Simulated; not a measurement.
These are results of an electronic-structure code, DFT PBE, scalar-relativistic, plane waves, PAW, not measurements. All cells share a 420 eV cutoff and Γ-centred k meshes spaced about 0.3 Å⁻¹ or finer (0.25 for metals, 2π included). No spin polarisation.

All energies are static (0 K, no zero-point motion).

Two relaxed structures of MgNb2O5:

A.

Space group C2/m (No. 12). a = 7.652 Å, b = 3.083 Å, c = 7.405 Å, α = 90.00°, β = 101.34°, γ = 90.00°
```csv
atom,site,symmetry,x,y,z
Mg,2d,2/m,0.0000,0.5000,0.5000
Nb,4i,m,0.6237,0.0000,0.1457
O,4i,m,0.8271,0.5000,0.1463
O,4i,m,0.8955,0.0000,0.6420
O,2a,2/m,0.0000,0.0000,0.0000
```

B.

Space group Pmmn:1 (No. 59). a = 3.586 Å, b = 12.160 Å, c = 4.901 Å, α = 90.00°, β = 90.00°, γ = 90.00°
```csv
atom,site,symmetry,x,y,z
Mg,2b,mm2,0.0000,0.5000,0.8733
Nb,4e,m..,0.5000,0.3436,0.4585
O,4e,m..,0.5000,0.3887,0.1097
O,2a,mm2,0.5000,0.5000,0.6249
O,4e,m..,0.0000,0.6641,0.6400
```

Question: Which form is favoured at zero pressure, and by what margin per atom?

Answer: B is lower, by 104 meV/atom. A has space group C2/m (No. 12), 10.7 Å³/atom and a gap of 0.78 eV on its mesh; B has space group Pmmn (No. 59), 13.4 Å³/atom and no gap. Counting O atoms around Mg and Nb (those within 1.25 times the shortest such distance or 1.15 times the sum of covalent radii, 1.27 where that leaves under three; a plus sign parts nearer from farther groups), A has Mg 4, Nb 2+6 and B has Mg 4+4, Nb 1+4. The lower one is the more open, so pressure narrows the difference. In A, around Mg lie 4 O at 2.11 Å, 2 O at 2.69 Å and 2 Nb at 2.96 Å; around Nb lie 2 O at 2.01 Å, 6 O at 2.19–2.27 Å, 1 Nb at 2.58 Å and 1 Mg at 2.96 Å; around O on a site of symmetry m lie 4 Nb at 2.19–2.27 Å, 4 O at 2.42–2.53 Å, 1 Mg at 2.69 Å and 4 O at 2.73–2.83 Å; 2 more sites not described. In B, Mg has 2 O at 2.17 Å, 2 O at 2.30 Å, 4 O at 2.53 Å and 4 Nb at 3.31 Å; Nb is surrounded by 1 O at 1.79 Å, 3 O at 2.00–2.07 Å, 1 O at 2.24 Å, 2 Nb at 2.93 Å, 1 O at 3.24 Å and 2 Mg at 3.31 Å; O on a site of symmetry m has 1 Nb at 1.79 Å and 2 Mg at 2.53 Å; 2 more sites not described. Both come from trial cells of a structure search, whose lowest cell (Cmcm, 12.5 Å³/atom) lies 159 meV/atom below the lower of the two.

Kohn–Sham gaps at this level usually fall short of measured ones. The zero gap of Pmmn may come from the functional, which often closes small gaps, or the cell may be a true semimetal. Cells relaxed within their symmetry can be saddle points. Some types were kept out of the candidates beforehand, so the set may lack a known form.

Cost: 3 of the runs behind this (PBE cell relaxation; inputs of 8 to 16 atoms) took 3 to 21 min of wall time each, on one thread of Intel Xeon Platinum 8259CL (Skylake/Cascade Lake). Launch command: `dft run input.yaml --threads 1 --pin off --max-ram 2560MiB --backend cpu --events-out ev --progress --plain --runs-dir out`. The hosts were shared with other jobs. The program was a development build.
